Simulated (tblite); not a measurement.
Settings test, tblite on ZnCdTe$_{2}$

Simulated with tblite 0.8.0. This is a test of settings. The cell was built from a prototype and was relaxed with r2SCAN in plane waves (unnamed code). It may be hypothetical. All runs are without spin polarisation.

The symmetry is P-4m2 (No. 115, tetragonal); a = 4.464 Å, c = 6.382 Å in the conventional setting, 31.79 Å³ an atom. Zn has 4 Te at 2.67 Å; Te has 2 Zn at 2.67 Å and 2 Cd at 2.82 Å; Cd has 4 Te at 2.82 Å.

The base run uses GFN1-xTB on a cluster of 32 atoms.

```python
import json
from ase import Atoms
from ase.build import make_supercell
from ase.units import Bohr, GPa, Hartree
from tblite.interface import Calculator

atoms = Atoms(['Zn', 'Te', 'Cd', 'Te'],
              cell=[[4.46400384, 0.0, 0.0], [0.0, 4.46400384, 0.0], [0.0, 0.0, 6.38204999]],
              scaled_positions=[[0.0, 0.0, 0.0], [0.0, 0.5, 0.22976069], [0.5, 0.5, 0.5], [0.5, 0.0, 0.77023931]],
              pbc=True)
cluster = make_supercell(atoms, [[2, 0, 0], [0, 2, 0], [0, 0, 2]])
calc = Calculator('GFN1-xTB', cluster.numbers, cluster.positions / Bohr, lattice=cluster.cell[:] / Bohr, periodic=cluster.pbc)
calc.set('temperature', 0.02 / Hartree)
calc.set('max-iter', 150)
res = calc.singlepoint()
levels = res.get('orbital-energies') * Hartree
nv = round(res.get('orbital-occupations').sum() / 2)
cells = len(cluster) // len(atoms)
out = {'energy_per_cell': res.get('energy') * Hartree / cells, 'homo': levels[nv - 1], 'lumo': levels[nv],
       'stress': (-res.get('virial') * Hartree / cluster.get_volume() / GPa).tolist(), 'charges': res.get('charges')[:len(atoms)].tolist(), 'electrons': 2 * nv / cells}
json.dump(out, open('results.json', 'w'))
for key, value in out.items():
    print(key, value)
```

Command: `python run.py`. It took 1.5 s on 1 thread of Arm Neoverse V1 (shared host), peak memory 0.099 GiB.

It converged with a gap of 0.08 eV and a pressure of 4.32 GPa (positive in compression). xTB was fitted to molecules, so gaps, charges and pressures of solids can be far off.

Each further run moved one setting: temperature (electronic temperature in eV); method (Hamiltonian); accuracy (scale of the thresholds); max-iter (limit on cycles); cluster (size of the cluster in conventional cells). Changes are from the base run, which isn't itself converged in every setting; energies of another Hamiltonian, functional, basis or charge aren't compared, and those at a high electronic temperature are mostly its entropy term.

```
                          setting   how it ended  gap change (eV)  energy change (meV/atom)  pressure change (GPa)  time (s)
                temperature = 0.1      converged             0.11                      -8.3                   0.61       1.5
               method = IPEA1-xTB      converged             3.01                         –                  -4.93       1.2
                  accuracy = 0.01      converged             0.00                       0.0                   0.00       1.5
   max-iter = 5 (poor on purpose)  not converged                –                         –                      –       1.5
cluster = 1x1x1 (poor on purpose)  not converged                –                         –                      –      0.79
                  cluster = 3x3x3      converged             0.33                    -272.2                  -2.18       5.3
```

accuracy = 0.01 changes nothing that matters here. With max-iter = 5 the cycle ended unconverged. With cluster = 1x1x1 the cycle ended unconverged.

The end of the log, shortened, for max-iter = 5:

```
------------------------------------------------------------
  cycle        total energy    energy error   density error
------------------------------------------------------------
      1     -74.94737327131  -7.4813386E+01   5.7500192E-01
      2     -75.09913685374  -1.5176358E-01   2.8651666E-01
      3     -75.11254619794  -1.3409344E-02   2.6678979E-01
      4     -75.41856717902  -3.0602098E-01   2.3979659E-02
      5     -75.41343241509   5.1347639E-03   3.4173657E-02
------------------------------------------------------------
 total:                                   0.797 sec
tblite.exceptions.TBLiteRuntimeError: SCF not converged in 5 cycles
```

Spin-orbit coupling is left out, which matters wherever the heavy atoms make up the band edges.
